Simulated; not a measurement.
**How far is PAW off for CsCl?**

```
Cs Cl
1.0
     0.00000    3.53692    3.53692
     3.53692    0.00000    3.53692
     3.53692    3.53692    0.00000
Cs Cl
1 1
Cartesian
  0.0000 0.0000 0.0000
  3.5369 3.5369 3.5369
```

Atom numbers follow the list: Cs1, Cl2.

The structure comes from a relaxation in the same program, started in the rocksalt type, and has space group Fm-3m. Whether it is a known phase or the ground state wasn't checked.

Spin–orbit coupling is left out, though it moves levels of the heavy atoms by tenths of an eV or more.

All numbers are computed: DFT, PBE, PAW with the program's default frozen-core files, scalar-relativistic; DFT, PBE, all-electron PAW with datasets made for the crystal, scalar-relativistic; DFT, PBE, all-electron LAPW, scalar-relativistic.

For PAW: a Γ-centred 12×12×12 k mesh, Fermi–Dirac smearing of 0.05 eV, cutoff 420 eV, no spin polarisation. The crystal-made all-electron datasets (AE datasets) take a cutoff of 200 eV at this cell. LAPW targets a basis error of 0.5 meV/atom. The runs share mesh, smearing and spin set-up. Plane-wave (PAW) pressures include the program's estimate of the Pulay term.

Stress and pressure are positive in compression.

Levels count from the top of the valence band.

```tsv
quantity	PAW	AE datasets	LAPW
pressure (GPa)	0.02	0.02	0.02
band gap (eV)	4.844	4.843	4.843
highest filled level at U (eV)	-0.034	-0.034	-0.034
lowest empty level at U (eV)	6.201	6.201	6.201
highest filled level at X (eV)	0.000	0.000	0.000
lowest empty level at X (eV)	5.538	5.538	5.538
```

PAW's pressure differs from the LAPW value by about 0.01 GPa or less.

Run times: 3 timed runs behind this (inputs of 2 atoms) took 26 to 36 s of wall time each, on one thread (processor not recorded). Launch command: `dft run input.yaml --threads 1 --pin off --max-ram 2048MiB --backend cpu --events-out ev --progress --plain --runs-dir out`. The program was a development build.
